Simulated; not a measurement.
The elements of this relaxed trial crystal are hidden behind letters.

```
lattice vectors (Å)
   3.6659    0.0000    0.0000
  -1.8329    3.1747    0.0000
   0.0000    0.0000    5.8770
fractional positions
X 0.3333 0.6667 0.2507
X 0.6667 0.3333 0.7493
Z 0.0000 0.0000 0.0000
Z 0.3333 0.6667 0.6454
Z 0.6667 0.3333 0.3546
```

The calculation used an electronic-structure code, DFT PBE, scalar-relativistic, plane waves, PAW, and for the lanthanide a 4f-in-core norm-conserving potential. The final run on the 5-atom cell used 630 eV, a Γ-centred 6×6×4 mesh, 0.02 eV smearing and no spin polarisation.

| Item | Value |
| --- | --- |
| Space group | P-3m1 (No. 164) |
| Conventional cell | a = 3.666 Å, c = 5.877 Å |
| Volume per atom | 13.68 Å³ |
| Density | 9.06 g/cm³ |
| Energy over the elements | −3.515 eV/atom |
| Gap on the 6×6×4 mesh of the 5-atom cell | 4.21 eV |

Energies are uncorrected and count from the elements' standard states at the same level.

Question: X is a lanthanide and Z is a p-block element of period 2. Which elements are they?

Answer: X = Dy, Z = O, so the formula is Dy2O3, here in the La2O3 (A sesquioxide) type. Density times volume gives a mean mass of 9.06 × 13.68/1.6605 = 74.6 u per atom, and this set has 74.6 u. Among the elements that the hints allow, noble gases aside, only these give it. Dy is surrounded by 4 O at 2.20–2.32 Å and 3 O at 2.58 Å; O on a site of symmetry -3m has 6 Dy at 2.58 Å and 6 O at 2.97 Å; O on a site of symmetry 3m has 4 Dy at 2.20–2.32 Å, 3 O at 2.72 Å and 3 O at 2.97 Å.

Kohn–Sham gaps at this level usually fall short of measured ones. A later test with randomly moved atoms came back to the same energy, though modes that don't fit the test's cell weren't probed.

The lanthanide is trivalent by construction, without f bands, f moments or other valences. The reference runs of the other elements, and any phases without the lanthanide, used 420 eV, which shifts energies against them by under 10 meV/atom. The lanthanide's reference is the lowest of its hcp, dhcp and fcc cells.

Wall times with 5 atoms in the input, where recorded: PBE single point, 15 s; PBE cell relaxation (2 runs), 42 s to 2.3 min each. They ran on one thread of AMD EPYC (Zen 3). Launch command: `dft run input.yaml --threads 1 --pin off --max-ram 2560MiB --backend cpu --events-out ev --progress --plain --runs-dir out`. The times give a sense of scale, and aren't a controlled comparison. The hosts were shared, and the program was a development build.
